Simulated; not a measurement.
## Choice of functional: Li

```xyz
2
Lattice="3.0544 0.0000 0.0000 -1.5272 2.6452 0.0000 0.0000 0.0000 4.9952" Properties=species:S:1:pos:R:3 pbc="T T T"
Li    0.0000    1.7635    1.2488
Li    1.5272    0.8817    3.7464
```

Atoms are numbered in the order listed.

Conventional cell: a = 3.054 Å, b = 3.054 Å, c = 4.995 Å, α = 90.00°, β = 90.00°, γ = 120.00°. Li (atom 1) has 12 Li at 3.05 to 3.06 Å as nearest neighbours.

The cell was built from the hcp type and relaxed in the same program, and has space group P6_3/mmc; it needn't be a known or the stable phase.

One fixed cell is solved with several functionals by full-potential LAPW, scalar-relativistically. A positive pressure means that the functional wants a larger cell.

The runs use a Γ-centred 16×16×9 k mesh, Fermi–Dirac smearing of 0.05 eV, basis error target 0.25 meV/atom, no spin polarisation.

| setting | P (GPa) | lowest level at Γ above −25 eV, from the valence-band top or, without a gap, the Fermi level (eV) |
| --- | --- | --- |
| PBE | 0.03 | -3.57 |
| LDA | -0.84 | ? |
| PBEsol | 0.01 | -3.56 |
| r²SCAN | ? | -3.93 |

(1) Give the missing entry: row "r²SCAN", column "P (GPa)".

(2) What belongs in the row "LDA", column "lowest level at Γ above −25 eV, from the valence-band top or, without a gap, the Fermi level (eV)"?

Results:

(1) 0.54.

(2) -3.51.

Cost: 4 timed runs behind this (inputs of 2 atoms) took 3.7 to 4.8 s of wall time each, on one thread of AMD EPYC 9R14 (Zen 4) or Intel Xeon Platinum 8488C (Sapphire Rapids). Launch command: `dft run input.yaml --threads 1 --pin off --max-ram 2048MiB --backend cpu --events-out ev --progress --plain --runs-dir out`. The hosts were shared, so the times are rough. The program was a development build.
